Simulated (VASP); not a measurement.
A run of VASP 6.6.1 is set up as follows.

POSCAR

```
Pd
1.0
    1.6973996701      0.9799941565      3.1476241818
   -1.6973996701      0.9799941565      3.1476241818
    0.0000000000     -1.9599883129      3.1476241818
Pd
2
Direct
    0.2275400000      0.2275400000      0.2275400000
    0.7724600000      0.7724600000      0.7724600000
```

File INCAR.step1:

```
PREC     = Accurate       # precision mode
ENCUT    = 520            # plane-wave cutoff, eV
ISMEAR   = 0              # smearing method
SIGMA    = 0.1            # smearing width, eV
LREAL    = F              # projectors in reciprocal space
LASPH    = T              # aspherical terms in the spheres
NELM     = 100            # most SCF steps
NBANDS   = 17             # bands
GGA      = PE             # functional
ALGO     = Normal         # electronic algorithm
EDIFF    = 1E-4           # SCF threshold, eV
LWAVE    = T              # write WAVECAR
LCHARG   = F              # write CHGCAR
```

File INCAR.step2:

```
PREC     = Accurate       # precision mode
ENCUT    = 520            # plane-wave cutoff, eV
EDIFF    = 1E-7           # SCF threshold, eV
ISMEAR   = 0              # smearing method
SIGMA    = 0.1            # smearing width, eV
LREAL    = F              # projectors in reciprocal space
LASPH    = T              # aspherical terms in the spheres
NELM     = 100            # most SCF steps
ALGO     = Normal         # electronic algorithm
ISIF     = 2              # what is computed and relaxed
LWAVE    = F              # write WAVECAR
LCHARG   = F              # write CHGCAR
METAGGA  = R2SCAN         # meta-GGA
LMIXTAU  = T            
NBANDS   = 17             # bands
ISTART   = 1
```

File KPOINTS:

```
Automatic mesh
0
Gamma
  6 6 6
```

Potentials or basis: VASP PAW PBE potentials, release 64 (Pd).

Launch:

```sh
$ cat potpaw_PBE.64/Pd/POTCAR > POTCAR
$ cp INCAR.step1 INCAR
$ mpirun -np 1 vasp_std > vasp.out
$ cp INCAR.step2 INCAR
$ mpirun -np 1 vasp_std > vasp.out
```

**Question.** What does it give for the pressure?

**Answer.** 36.8 GPa.

**Question.** Predict the band gap on the k mesh.

**Answer.** None (metal or under the smearing width).

Stress tensor (GPa, compression positive):
```
42.69  0.00  0.00
 0.00 42.69  0.00
 0.00  0.00 24.87
```

Caveat: the k mesh is coarse (spacing up to 0.37 Å⁻¹), so the values aren't converged; the pressure on the cell as given is tens of GPa; the PAW data sets were made with another functional, which shifts forces and pressure a little.

Timing: the r2SCAN single point behind this (2 atoms in its input) took 50 s (wall time) on one MPI rank of Intel Xeon Platinum 8488C (Sapphire Rapids). The host was shared with other jobs, which can slow a run.
